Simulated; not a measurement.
Be started at a second open point in cubic perovskite SrHfO3, 41 atoms, charge 0

These are results of an electronic-structure code, DFT, r2SCAN, PAW, plane waves, not measurements.

Input file:

```yaml
crystal:
  lattice:
    - [8.211132, 0.000000, 0.000000]
    - [0.000000, 8.211132, 0.000000]
    - [0.000000, 0.000000, 8.211132]
  atoms:
    - { symbol: Sr, position: [0.011043, 0.007359, 0.985924] }
    - { symbol: Sr, position: [0.008705, 0.003851, 0.494558] }
    - { symbol: Sr, position: [0.994373, 0.499944, 0.005555] }
    - { symbol: Sr, position: [0.942864, 0.488581, 0.505315] }
    - { symbol: Sr, position: [0.491149, 0.997521, 0.994853] }
    - { symbol: Sr, position: [0.496124, 0.986203, 0.524081] }
    - { symbol: Sr, position: [0.498998, 0.487335, 0.016355] }
    - { symbol: Sr, position: [0.529128, 0.463429, 0.522308] }
    - { symbol: Hf, position: [0.248701, 0.251849, 0.257960] }
    - { symbol: Hf, position: [0.247667, 0.261605, 0.749648] }
    - { symbol: Hf, position: [0.254293, 0.771064, 0.231242] }
    - { symbol: Hf, position: [0.252279, 0.728458, 0.755277] }
    - { symbol: Hf, position: [0.751070, 0.242108, 0.250517] }
    - { symbol: Hf, position: [0.749464, 0.239303, 0.761229] }
    - { symbol: Hf, position: [0.750528, 0.753601, 0.250956] }
    - { symbol: Hf, position: [0.748896, 0.743575, 0.757458] }
    - { symbol: O, position: [0.211204, 0.273791, 0.009984] }
    - { symbol: O, position: [0.293147, 0.205562, 0.501898] }
    - { symbol: O, position: [0.305110, 0.739402, 0.000219] }
    - { symbol: O, position: [0.211861, 0.770012, 0.490047] }
    - { symbol: O, position: [0.789055, 0.269425, 0.005416] }
    - { symbol: O, position: [0.720036, 0.224334, 0.505595] }
    - { symbol: O, position: [0.707786, 0.719939, 0.003676] }
    - { symbol: O, position: [0.790072, 0.767553, 0.503673] }
    - { symbol: O, position: [0.001337, 0.286130, 0.295500] }
    - { symbol: O, position: [0.998491, 0.231070, 0.720822] }
    - { symbol: O, position: [0.004774, 0.720502, 0.208815] }
    - { symbol: O, position: [0.000418, 0.744371, 0.794359] }
    - { symbol: O, position: [0.501438, 0.228613, 0.211659] }
    - { symbol: O, position: [0.499837, 0.262207, 0.786260] }
    - { symbol: O, position: [0.503572, 0.808144, 0.276657] }
    - { symbol: O, position: [0.498427, 0.726380, 0.700664] }
    - { symbol: O, position: [0.207461, 0.009679, 0.227018] }
    - { symbol: O, position: [0.260901, 0.996516, 0.783968] }
    - { symbol: O, position: [0.298607, 0.516046, 0.300844] }
    - { symbol: O, position: [0.222658, 0.494346, 0.620830] }
    - { symbol: O, position: [0.798912, 0.000414, 0.231378] }
    - { symbol: O, position: [0.729956, 0.992111, 0.783187] }
    - { symbol: O, position: [0.722867, 0.499811, 0.280885] }
    - { symbol: O, position: [0.755085, 0.491680, 0.734013] }
    - { symbol: Be, position: [0.242870, 0.585879, 0.465556] }
  symmetry: { detect: false }
kpoints:
  mp_grid: { grid: [1, 1, 1], shift: [0.25, 0.25, 0.25] }
hamiltonian:
  xc: r2scan
scf:
  occupations: { method: fermi_dirac, width: 0.01 }
output:
  forces: true
  eigenvalues: true
  populations: true
  eigenstates: { kpoints: [[0.25, 0.25, 0.25]], e_range: [-6.0, 6.0], localisation: true }
```

Started with:

```sh
dft run in.yaml --threads 8 --pin off --max-ram 13300MiB --runs-dir r --events-out ev --progress --plain
```

The program printed, less machine lines and repeats, with […] for rows cut from tables:

```
Pseudopotentials: kind: paw
Functional definition: r2SCAN
  parameter k0 = 0.174
  parameter k1 = 0.065
  parameter a1 = 4.9479
  exchange = r2scan_x(k0 = k0, k1 = k1, a1 = a1)
  correlation = r2scan_c
Crystal: 41 atoms, lattice volume = 553.617 Å³
Basis set: ecut = 500 eV, 13997 PW (Γ), exchange–correlation on 240×240×240 points (64 copies of the dense FFT grid, shifted against one another)
Bands: 261, of which v1, the nominal top of the filled ones, is band 217 counted from 1 (216 counted from 0)
Symmetry: 1 space group operations
k-points: 1
Non-local potential: Sr, projectors of the file, l = 0: 3, l = 1: 2, l = 2: 2
Non-local potential: Hf, projectors of the file, l = 0: 3, l = 1: 2, l = 2: 2, l = 3: 3
Non-local potential: O, projectors of the file, l = 0: 2, l = 1: 2, l = 2: 1
Non-local potential: Be, projectors of the file, l = 0: 2, l = 1: 2, l = 2: 1
PAW form: soft (Blöchl's): semilocal exchange-correlation on the pseudo side does not see the compensation charge
PAW frozen core: Sr, regenerated for the run's functional (the file was generated under x = pbe(κ = 0.804, μ = 0.2195149727645171), c = pbe(β = 0.06672455060314922))
PAW frozen core: Hf, regenerated for the run's functional (the file was generated under x = pbe(κ = 0.804, μ = 0.2195149727645171), c = pbe(β = 0.06672455060314922))
PAW frozen core: O, regenerated for the run's functional (the file was generated under x = pbe(κ = 0.804, μ = 0.2195149727645171), c = pbe(β = 0.06672455060314922))
PAW frozen core: Be, regenerated for the run's functional (the file was generated under x = pbe(κ = 0.804, μ = 0.2195149727645171), c = pbe(β = 0.06672455060314922))
PAW one-centre angular grid: Sr, 302 points (default); XC on 160 Gauss nodes
PAW one-centre angular grid: Hf, 974 points (default); XC on 160 Gauss nodes
PAW one-centre angular grid: O, 302 points (default); XC on 160 Gauss nodes
PAW one-centre angular grid: Be, 302 points (default); XC on 255 of its mesh's 2635 points in the sphere
Initial density: superposition of atomic densities (neutral atoms: chi_scale 0, normalization atom), corrected by the library's trained network
Initial wavefunctions: pseudopotential atomic-orbital guess
Functional: x = r2scan, c = r2scan; τ floored in thin density (d = 2e-4 eV/Å³)
SCF iter   1: F=—  HF=-168122.813566 eV  |F-HF|=—  |Δ(HF+E_count)|=         —  Δρ=1.17e-2  dr2=1.83e0  dr2_τ=2.01e0  ethr=1.77e-3  ⟨swp⟩=7.0  Hψ=1052  notcnv=0  defer=5
preconditioner: auto → Resta (q_TF=auto, 2.620 Å⁻¹)  ε∞=4.7  [insulator: Δε(μ)=1.131 eV  Ē_g=15.507 eV  σ=0.010 eV  W_gap=1.00  n_scr=170 (ndim 8)  ℏωp=29.7 eV  f_vac=0.010  D(μ)=0.00/eV (n_scr^D=0)  ε∞_Penn≈4.7]
SCF iter   2: F=—  HF=-168123.641684 eV  |F-HF|=—  |Δ(HF+E_count)|=   8.28e-1  Δρ=6.71e-3  dr2=5.26e-1  dr2_τ=2.04e-2  ethr=4.21e-4  ⟨swp⟩=3.0  Hψ=484  notcnv=0  defer=37
SCF iter   3: F=—  HF=-168123.580707 eV  |F-HF|=—  |Δ(HF+E_count)|=   6.10e-2  Δρ=3.23e-3  dr2=7.43e-2  dr2_τ=6.20e-3  ethr=1.21e-4  ⟨swp⟩=3.0  Hψ=416  notcnv=0  defer=37
SCF iter   4: F=—  HF=-168123.559365 eV  |F-HF|=—  |Δ(HF+E_count)|=   2.13e-2  Δρ=1.15e-3  dr2=9.26e-3  dr2_τ=1.09e-3  ethr=1.71e-5  ⟨swp⟩=3.0  Hψ=523  notcnv=0  defer=38
SCF iter   5: F=—  HF=-168123.558912 eV  |F-HF|=—  |Δ(HF+E_count)|=   4.52e-4  Δρ=5.03e-4  dr2=1.56e-3  dr2_τ=1.75e-4  ethr=2.13e-6  ⟨swp⟩=2.0  Hψ=411  notcnv=0  defer=38
SCF iter   6: F=—  HF=-168123.559047 eV  |F-HF|=—  |Δ(HF+E_count)|=   1.34e-4  Δρ=1.79e-4  dr2=1.80e-4  dr2_τ=2.48e-5  ethr=3.60e-7  ⟨swp⟩=2.0  Hψ=412  notcnv=0  defer=38
SCF iter   7: F=—  HF=-168123.559049 eV  |F-HF|=—  |Δ(HF+E_count)|=   2.75e-6  Δρ=8.88e-5  dr2=3.98e-5  dr2_τ=5.84e-6  ethr=4.15e-8  ⟨swp⟩=2.0  Hψ=440  notcnv=0  defer=38
SCF iter   8: F=—  HF=-168123.558557 eV  |F-HF|=—  |Δ(HF+E_count)|=   4.93e-4  Δρ=3.29e-5  dr2=6.76e-6  dr2_τ=6.93e-7  ethr=9.17e-9  ⟨swp⟩=2.0  Hψ=434  notcnv=0  defer=38
SCF iter   9: F=—  HF=-168123.558557 eV  |F-HF|=—  |Δ(HF+E_count)|=   3.29e-8  Δρ=1.39e-5  dr2=1.10e-6  dr2_τ=1.39e-7  ethr=1.56e-9  ⟨swp⟩=2.0  Hψ=434  notcnv=0  defer=38
SCF iter  10: F=—  HF=-168123.558557 eV  |F-HF|=—  |Δ(HF+E_count)|=   4.32e-8  Δρ=6.70e-6  dr2=2.34e-7  dr2_τ=3.10e-8  ethr=2.52e-10  ⟨swp⟩=2.0  Hψ=440  notcnv=0  defer=38
SCF iter  11: F=-168123.558557 eV  HF=-168123.558557 eV  |F-HF|=4.28e-9  |Δ(HF+E_count)|=   3.07e-8  Δρ=2.40e-6  dr2=3.70e-8  dr2_τ=3.06e-9  ethr=2.30e-11  ⟨swp⟩=13.0  Hψ=1460  notcnv=0
SCF 1 converged in 11 iterations: F = -168123.558557 eV  dr2 = 3.70e-8
  greatest PAW one-centre occupation: 0.999 electrons in one spin orbital (limit 2), on the Hf atom at site 14 (counted from 0), in its partial waves of l = 3
NSCF: frozen V_eff on 1 k-points
SCF converged after 11 iterations
Free energy (F): -168123.558557 eV
Harris-Foulkes:  -168123.558557 eV  (|F-HF|=4.28e-9)
Internal energy: -168123.558557 eV  (E = F + TS)
E sigma→0 (E₀):  -168123.558557 eV
Fermi energy:    15.338428 eV
--- Per-component energies (eV) ---
  E_band       = -1225.753466
  E_kinetic    = 9624.563915
  E_local      = -64729.892658  (includes V_loc(G=0)·N_el)
  E_nonlocal   = -7222.214980
  E_hartree    = 28477.843449
  E_xc         = -5381.666762
  E_vxc        = -6361.183561  (∫ρ·V_xc dr)
  E_paw        = -81245.096424  (= ΣΔE_a)
  E_vpaw       = 10151.558623  (= ΣTr[D̂ρ^β])
  E_aug_tail   = 0.024697  (compensation charges beyond the density's cutoff)
  E_vtau       = 355.700254  (kinetic-family band-sum trace: ∫τ·v_τ [+ j·A + Jᵃ·Aᵃ] dr)
  E_ewald      = -47647.745068
  E_core_change = 0.625274  (= ΣΔE_core)
  E_smearing   = -0.000000  (= −TS)
  E_closure    = -0.000000  (closes the sum)
  Σ components = -168123.558557   (vs F -168123.558557, Δ=0.00e0)
--- Forces (eV/Å), atoms counted from 1 ---
  atom   1  Sr    -0.01187411    -0.00673464    -0.01433510
  atom   2  Sr    -0.01248077     0.01685965     0.05577439
  atom   3  Sr     0.07418791    -0.00411762    -0.06197548
  atom   4  Sr     0.05985810     0.03743962     0.01690623
  atom   5  Sr     0.00724968    -0.00013782     0.02388036
  atom   6  Sr     0.01205461     0.02191081     0.00896049
  atom   7  Sr    -0.07379165     0.00676599    -0.06560251
  atom   8  Sr    -0.03839000     0.02447810    -0.02956804
  atom   9  Hf     0.02512299    -0.03505848    -0.06307317
  atom  10  Hf    -0.00115323     0.24386215     0.13084684
  atom  11  Hf     0.01704897     0.04040133    -0.15102958
  atom  12  Hf    -0.06664679    -0.29328705     0.17245709
  atom  13  Hf    -0.02530896    -0.01815472    -0.02094254
  atom  14  Hf     0.01226353    -0.00933520     0.04034689
  atom  15  Hf    -0.01030311     0.01713434    -0.02720626
  atom  16  Hf     0.01256046     0.00840828     0.02276190
  atom  17  O      0.01602963    -0.11369121     0.16645656
  atom  18  O     -0.01439835     0.00775303    -0.11953272
  atom  19  O     -0.01834988     0.13689268     0.24768391
  atom  20  O      0.08214262    -0.25295480    -0.14816697
  atom  21  O     -0.04094460    -0.04970903    -0.01206677
  atom  22  O      0.03768287    -0.02918610    -0.02264906
  atom  23  O      0.03843534     0.04317611    -0.00157774
  atom  24  O     -0.03631921     0.00077656    -0.00110326
  atom  25  O      0.00976557    -0.01991684    -0.03264075
  atom  26  O     -0.08005531     0.02163498     0.01146932
  atom  27  O      0.00537839     0.02611326     0.06794675
  atom  28  O     -0.10283414     0.03260088    -0.05813091
  atom  29  O      0.02740438    -0.00765746     0.06175176
  atom  30  O      0.08419523    -0.03619918    -0.04257066
  atom  31  O      0.01224914    -0.04568827    -0.00268046
  atom  32  O      0.10333470     0.01732491     0.00835517
  atom  33  O      0.03430512    -0.04047787     0.02379489
  atom  34  O      0.00860596     0.01697448    -0.02974748
  atom  35  O     -0.14100633     0.09600159     0.18584316
  atom  36  O      0.03178603     0.16732571    -0.49613034
  atom  37  O     -0.03824082     0.00857324    -0.00107928
  atom  38  O      0.02050063     0.01713989    -0.02115197
  atom  39  O     -0.01802619    -0.00022364    -0.02164335
  atom  40  O     -0.00367238     0.00237129     0.05895385
  atom  41  Be     0.00159382    -0.04938157     0.14045013
  max |Σ_I F_I| component: 4.02e-5 eV/Å
--- Band table (eV) ---
  k-point 0: bands = ["-50.8888", "-50.8378", "-50.7903", "-50.7894", "-50.7756", "-50.7207", "-50.4186", "-50.2587", "-23.1227", "-22.9740", "-22.9239", "-22.9112", "-22.7989", "-22.7696", "-22.7148", "-22.6282", "-19.1323", "-19.1060", "-19.1029", "-19.0909", "-19.0653", "-19.0443", "-19.0291", "-19.0079", "-18.9918", "-18.9795", "-18.9687", "-18.9617", "-18.9469", "-18.9392", "-18.9241", "-18.9 …
--- Löwdin populations: 41 sites ---
  site symbol       q [e]
     0     Sr      8.2309
     1     Sr      8.2354
     2     Sr      8.2643
     3     Sr      8.2325
     4     Sr      8.2277
     5     Sr      8.2330
     6     Sr      8.2743
     7     Sr      8.2360
     8     Hf     24.7276
     9     Hf     24.9067
    10     Hf     24.8190
    11     Hf     25.0126
    12     Hf     24.7198
    13     Hf     24.7747
    14     Hf     24.6844
    15     Hf     24.7292
    16      O      6.9132
    17      O      6.9216
    18      O      6.8077
    19      O      7.0513
    20      O      6.8811
    21      O      6.9496
    22      O      6.8891
    23      O      6.9320
    24      O      6.9205
    25      O      6.9000
    26      O      6.9246
    27      O      6.9041
    28      O      6.9150
    29      O      6.9034
    30      O      6.9094
    31      O      6.9118
    32      O      6.8340
    33      O      6.9989
    34      O      7.0498
    35      O      7.0427
    36      O      6.8670
    37      O      6.8838
    38      O      6.9540
    39      O      6.9328
    40     Be      0.4428
  spilling = 0.007032 (of n_electrons = 434.000000)
```

Absolute energies hang on the potentials; compare differences alone.

The atoms are those of an earlier PBEsol relaxation. One k point and one spin start were run, so the state needn't be the lowest, and an added charge can sit in a band of the host.

Time: 20 s of wall time on 8 threads of a Neoverse-V2 processor, on a host shared with other runs; peak host memory 2.1 GiB.
